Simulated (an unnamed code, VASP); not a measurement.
# Sb in two plane-wave programs, part 2 of 2

One calculation is typed for both programs; each brings its own data sets. How far apart do they land? The cell is taken from a series of runs on this material, whose earlier steps may have relaxed, scaled, displaced or heated it; both programs get it as it stands.

VASP 6.6.1 and the unnamed code.

So far: VASP: single point, PBE, pair 1; the unnamed code: single point, PBE, pair 1; Differences; the unnamed code: single point, PBE, pair 2; VASP: single point, PBE, pair 2; Side by side.

**8. The unnamed code: single point, PBE, pair 3**

Level of this step: the unnamed code beside VASP: Kohn-Sham DFT, plane waves, PBE (unnamed code).

With cell and atoms fixed, the geometry can't cause a difference; cores, projectors, grids and the points listed under the comparison can.

The cell is taken from a series of runs on this material, whose earlier steps may have relaxed, scaled, displaced or heated it; both programs get it as it stands.

File input.yaml:

```yaml
crystal:
  lattice:
    - [4.078463948, 0.0, 0.0]
    - [-2.039231974, 3.5320533874, 0.0]
    - [0.0, 0.0, 37.8]
  atoms:
    - { symbol: Sb, position: [0.3333333333, 0.6666666667, 0.4468740392] }
    - { symbol: Sb, position: [0.6666666667, 0.3333333333, 0.4033444523] }
    - { symbol: Sb, position: [0.6666666667, 0.3333333333, 0.5966555477] }
    - { symbol: Sb, position: [0.3333333333, 0.6666666667, 0.5531259608] }
  periodic: [true, true, false]
kpoints:
  mp_grid: { grid: [6, 6, 1] }
  band_path:
    path:
      - [0, 0, 0]
      - [0.5, 0, 0]
      - [0.3333333333333, 0.3333333333333, 0]
      - [0, 0, 0]
    npoints: 10
hamiltonian:
  xc: pbe
  pseudopotentials: { kind: paw, paw: { folder: soft_1 } }
scf:
  occupations: { method: fermi_dirac, width: 0.02 }
  n_extra_bands: 5
output:
  eigenvalues: true
  write_density: true
  write_potential: true
  elf: true
  volumetric_format: npy
```

Command:

```
$ dft run input.yaml --threads 4 --pin off --max-ram 17510MiB --backend cpu --events-out ev --progress --plain --runs-dir out
```

Numbers of over 12 decimals in the logs are rounded to 6 here.

Log:

```text
[...]
Crystal: 4 atoms, lattice volume = 544.522 Å³
Basis set: ecut = 420 eV, 10591 PW (Γ)
Bands: 35, of which v1, the nominal top of the filled ones, is band 30 counted from 1 (29 counted from 0)
Symmetry: 12 space group operations
[...]
k-points: 7 of 36 (time reversal used)
[...]
--- Band table (eV; the first three rows and the last of 7) ---
  k-point 0: bands = [... 26 lower, -4.7701, -4.7701, -4.7161, -4.7161, -3.2116, -2.7701, -2.0156, -2.0156, ... 1 higher]
  k-point 1: bands = [... 26 lower, -5.8632, -5.3368, -5.2830, -4.8405, -3.1020, -2.8230, -1.5620, -1.5472, ... 1 higher]
  k-point 2: bands = [... 26 lower, -6.0849, -6.0314, -6.0250, -5.3838, -3.8008, -3.2000, -1.9941, -1.3739, ... 1 higher]
  k-point 6: bands = [... 26 lower, -7.0799, -6.7359, -6.5935, -6.3029, -3.6241, -3.1581, -1.6666, -1.6562, ... 1 higher]
[key lines of the parts left out:]
SCF converged after 8 iterations
Free energy (F): -25937.911651 eV
Fermi energy:    -4.268695 eV
```

Elapsed: 9.4 s, on 4 threads of Arm Neoverse V1, shared host; peak memory 0.9 GiB.

**9. VASP: single point, PBE, pair 3**

The same cell, functional, mesh and smearing now go to VASP, with its own data sets.

File INCAR:

```
SYSTEM = Sb
PREC = Accurate
ENCUT = 400
EDIFF = 1E-06
NELM = 120
ISMEAR = -1
SIGMA = 0.02
LREAL = .FALSE.
ALGO = Normal
GGA = PE
NBANDS = 16
LORBIT = 11
LWAVE = .FALSE.
LCHARG = .FALSE.
ISIF = 2
LDIPOL = .TRUE.
IDIPOL = 3
DIPOL = 0.5 0.5 0.5
LVHAR = .TRUE.
LASPH = .TRUE.
GGA_COMPAT = .FALSE.
EFERMI = MIDGAP
NELMDL = -8
KPAR = 2
```

File POSCAR:

```
Sb
1.0
    4.0784639480      0.0000000000      0.0000000000
   -2.0392319740      3.5320533874      0.0000000000
    0.0000000000      0.0000000000     37.8000000000
Sb
4
Direct
    0.3333333333      0.6666666667      0.4468740392
    0.6666666666      0.3333333334      0.4033444523
    0.6666666666      0.3333333334      0.5966555477
    0.3333333333      0.6666666667      0.5531259608
```

File KPOINTS:

```
Automatic mesh
0
Gamma
6 6 1
0 0 0
```

PAW data sets: Sb (PBE family, release 64).

Command:

```
$ mpirun -np 2 vasp_std
```

Log:

```text
[... set-up lines as in an earlier step ...]
 entering main loop
       N       E                     dE             d eps       ncg     rms          rms(c)
DAV:   1     0.109992789720E+03    0.10999E+03   -0.46986E+03   224   0.663E+02
DAV:   2    -0.538982443120E+01   -0.11538E+03   -0.10905E+03   368   0.124E+02
DAV:   3    -0.159854636333E+02   -0.10596E+02   -0.10570E+02   296   0.453E+01
DAV:   4    -0.162177072790E+02   -0.23224E+00   -0.23208E+00   320   0.869E+00
[...]
DAV:  20    -0.161373020546E+02   -0.53397E-05   -0.10878E-07   208   0.877E-04    0.194E-04
DAV:  21    -0.161373057344E+02   -0.36799E-05   -0.13548E-07   216   0.854E-04    0.803E-05
DAV:  22    -0.161373064843E+02   -0.74991E-06   -0.96677E-09   144   0.312E-04
   1 F= -.16137306E+02 E0= -.16137306E+02  d E =-.200935E-10
```

OUTCAR, selected parts (step 9):

```text
  Total        1.2720610      1.2720610      0.9635708      0.0000000      0.0000000     -0.0000000
  in kB        3.7428534      3.7428534      2.8351661      0.0000000      0.0000000     -0.0000000
  external PRESSURE =       3.4402910 kB  Pullay stress =       0.0000000 kB

 POSITION                                       TOTAL-FORCE (eV/Angst)
 -----------------------------------------------------------------------------------
     -0.00000      2.35470     16.89184         0.000000     -0.000000      0.030445
      2.03923      1.17735     15.24642        -0.000000      0.000000     -0.149854
      2.03923      1.17735     22.55358        -0.000000      0.000000      0.149854
     -0.00000      2.35470     20.90816         0.000000     -0.000000     -0.030445
 -----------------------------------------------------------------------------------
    total drift:                                0.000000     -0.000000     -0.000000

  FREE ENERGIE OF THE ION-ELECTRON SYSTEM (eV)
  ---------------------------------------------------
  free  energy   TOTEN  =       -16.1373064843 eV

  energy  without entropy=      -16.1373064843  energy(sigma->0) =      -16.13730648

[... 1 part as in an earlier step ...]

[... 2 further parts left out ...]
[key lines of the parts left out:]
E-fermi :  -1.7550
```

**10. Side by side**

What differs besides the data sets and the points named for the pairs above, as far as they apply: the data sets hold 60 valence electrons in the unnamed code (on its PAW soft_1 files) and 20 in VASP. Total energies have different zeros and are not compared.

Both answers:

```csv
quantity,unnamed code,VASP,difference
gap on the k mesh (eV),0.915,0.925,-0.010
```

A gap on the mesh is an upper bound, since the band edges may lie between its points. Where the cell holds vacuum, a pressure given here is an average over it and none of the material.

**11. Results**

| Quantity | Value |
| --- | --- |
| difference in gap on the k mesh (single point, PBE, pair 1) | -0.0068 eV |
| difference in gap on the k mesh (single point, PBE, pair 2) | -0.0099 eV |
| difference in gap on the k mesh (single point, PBE, pair 3) | -0.0098 eV |

What this shows: The difference in gap on the k mesh is -0.0099 eV (single point, PBE, pair 2), within the 0.08 eV picked in this series as the mark of a large difference. The data sets hold unlike numbers of valence electrons (30 in the unnamed code and 10 in VASP and 60 in the unnamed code and 20 in VASP), so part of the differences may come from the potentials. Pairs 2 and 3 hold one cell, so they aren't independent. 4 further pairs of this series are not shown here. How closely two codes agree says nothing of how well the functional describes the real material.

[Lines on the potential files, build, host, timing and source positions are cut from VASP's logs without a mark.]

[Logs are printed without paths, hosts, clocks, repeated set-up lines and the standing remarks that a program may print on its own settings, such as how far it seeks lower states.]

[Hosts, paths, dates, database ids (printed as entryN), source tags and the programs' standing remarks are cut or masked in the printed files.]

[VASP runs that did not converge can be left out without a line of their own.]
